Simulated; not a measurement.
## Relaxation path: InP (wurtzite type)

DFT, PBE, PAW with the program's default frozen-core files, scalar-relativistic; a Γ-centred 9×9×5 k mesh, Fermi–Dirac smearing of 0.08 eV, no spin polarisation. The run relaxes shape and atoms at held volume.

Command: `dft run input.yaml --threads 1 --pin off --max-ram 3072MiB --backend cpu --events-out ev --progress --plain --runs-dir out` It took 39 s on 1 thread of Intel(R) Xeon(R) Platinum 8488C (Sapphire Rapids), with other jobs on the host, peak memory 0.41 GiB.

```yaml
crystal:
  lattice:
    - [3.6254511755, 0.0, 0.0]
    - [-1.8127255878, 3.1397328182, 0.0]
    - [0.0, 0.0, 5.9489118802]
  atoms:
    - { symbol: In, position: [0.3333333333, 0.6666666667, 0.0006343606] }
    - { symbol: In, position: [0.6666666667, 0.3333333333, 0.5006343606] }
    - { symbol: P, position: [0.3333333333, 0.6666666667, 0.3753656394] }
    - { symbol: P, position: [0.6666666667, 0.3333333333, 0.8753656394] }
kpoints:
  mp_grid: { grid: [9, 9, 5] }
scf:
  occupations: { method: fermi_dirac, width: 0.08 }
hamiltonian:
  xc: pbe
  pseudopotentials: { kind: paw }
output:
  forces: true
  stress: true
  write_density: true
  write_potential: true
  elf: true
  volumetric_format: npy
relax:
  f_tol: 0.005
  max_steps: 30
  cell: { stress_tol: 0.29, fix: [volume] }
```

Each step lists its free energy a cell above the last geometry, the pressure, the cell vectors (Å), and Cartesian positions (Å) with forces (eV/Å).

The first step:

```
step 1  dF = 94.69 meV  P = 72.1 GPa
  cell 3.6255 0.0000 0.0000  -1.8127 3.1397 0.0000  0.0000 0.0000 5.9489
  In 0.0000 2.0932 0.0038   0.0000 0.0000 0.2074
  In 1.8127 1.0466 2.9782   0.0000 0.0000 0.2074
  P 0.0000 2.0932 2.2330   0.0000 0.0000 -0.2074
  P 1.8127 1.0466 5.2075   0.0000 0.0000 -0.2074
```

Q: Where does the relaxation end, and by which steps?

A: After 8 geometries, with conventional a, b, c = 3.480, 3.480, 6.458 Å, at 16.929 Å³/atom and 67.6 GPa in space group P6_3mc, with a shortest distance of 2.206 Å. The further steps:
```
step 2  dF = 80.56 meV  P = 71.9 GPa
  cell 3.6071 0.0000 0.0000  -1.8035 3.1238 0.0000  0.0000 0.0000 6.0097
  In 0.0000 2.0825 0.0167   0.0000 0.0000 0.2550
  In 1.8035 1.0413 3.0215   0.0000 0.0000 0.2550
  P 0.0000 2.0825 2.2430   0.0000 0.0000 -0.2551
  P 1.8035 1.0413 5.2478   0.0000 0.0000 -0.2551
step 3  dF = 65.11 meV  P = 71.6 GPa
  cell 3.5889 0.0000 0.0000  -1.7945 3.1081 0.0000  0.0000 0.0000 6.0705
  In 0.0000 2.0721 0.0302   0.0000 0.0000 0.2522
  In 1.7945 1.0360 3.0655   0.0000 0.0000 0.2522
  P 0.0000 2.0721 2.2523   0.0000 0.0000 -0.2522
  P 1.7945 1.0360 5.2876   0.0000 0.0000 -0.2522
step 4  dF = 16.21 meV  P = 68.5 GPa
  cell 3.5047 0.0000 0.0000  -1.7524 3.0352 0.0000  0.0000 0.0000 6.3658
  In 0.0000 2.0235 0.1044   0.0000 0.0000 -0.5730
  In 1.7524 1.0117 3.2873   0.0000 0.0000 -0.5730
  P 0.0000 2.0235 2.2891   0.0000 0.0000 0.5730
  P 1.7524 1.0117 5.4720   0.0000 0.0000 0.5730
step 5  dF = 21.68 meV  P = 64.8 GPa  (not accepted)
  cell 3.4315 0.0000 0.0000  -1.7157 2.9717 0.0000  0.0000 0.0000 6.6405
  In 0.0000 1.9812 0.1410   0.0000 0.0000 0.0796
  In 1.7157 0.9906 3.4612   0.0000 0.0000 0.0796
  P 0.0000 1.9812 2.3559   0.0000 0.0000 -0.0796
  P 1.7157 0.9906 5.6761   0.0000 0.0000 -0.0796
step 6  dF = 9.55 meV  P = 68.6 GPa
  cell 3.4940 0.0000 0.0000  -1.7470 3.0259 0.0000  0.0000 0.0000 6.4051
  In 0.0000 2.0172 0.0931   0.0000 0.0000 0.4623
  In 1.7470 1.0086 3.2956   0.0000 0.0000 0.4623
  P 0.0000 2.0172 2.3152   0.0000 0.0000 -0.4623
  P 1.7470 1.0086 5.5178   0.0000 0.0000 -0.4623
step 7  dF = 0.04 meV  P = 67.5 GPa
  cell 3.4778 0.0000 0.0000  -1.7389 3.0119 0.0000  0.0000 0.0000 6.4646
  In 0.0000 2.0079 0.1124   0.0000 0.0000 -0.0094
  In 1.7389 1.0040 3.3447   0.0000 0.0000 -0.0094
  P 0.0000 2.0079 2.3183   0.0000 0.0000 0.0093
  P 1.7389 1.0040 5.5506   0.0000 0.0000 0.0093
step 8  dF = 0.00 meV  P = 67.6 GPa
  cell 3.4797 0.0000 0.0000  -1.7398 3.0135 0.0000  0.0000 0.0000 6.4578
  In 0.0000 2.0090 0.1110   0.0000 0.0000 0.0003
  In 1.7398 1.0045 3.3399   0.0000 0.0000 0.0003
  P 0.0000 2.0090 2.3171   0.0000 0.0000 -0.0002
  P 1.7398 1.0045 5.5461   0.0000 0.0000 -0.0002
step 9  dF = -1.01 meV  P = 67.6 GPa  (same geometry on a basis chosen anew; earlier energies don't compare to the last digit)
  cell 3.4797 0.0000 0.0000  -1.7398 3.0135 0.0000  0.0000 0.0000 6.4578
  In 0.0000 2.0090 0.1110   0.0000 0.0000 -0.0014
  In 1.7398 1.0045 3.3399   0.0000 0.0000 -0.0014
  P 0.0000 2.0090 2.3171   0.0000 0.0000 0.0014
  P 1.7398 1.0045 5.5461   0.0000 0.0000 0.0014
```
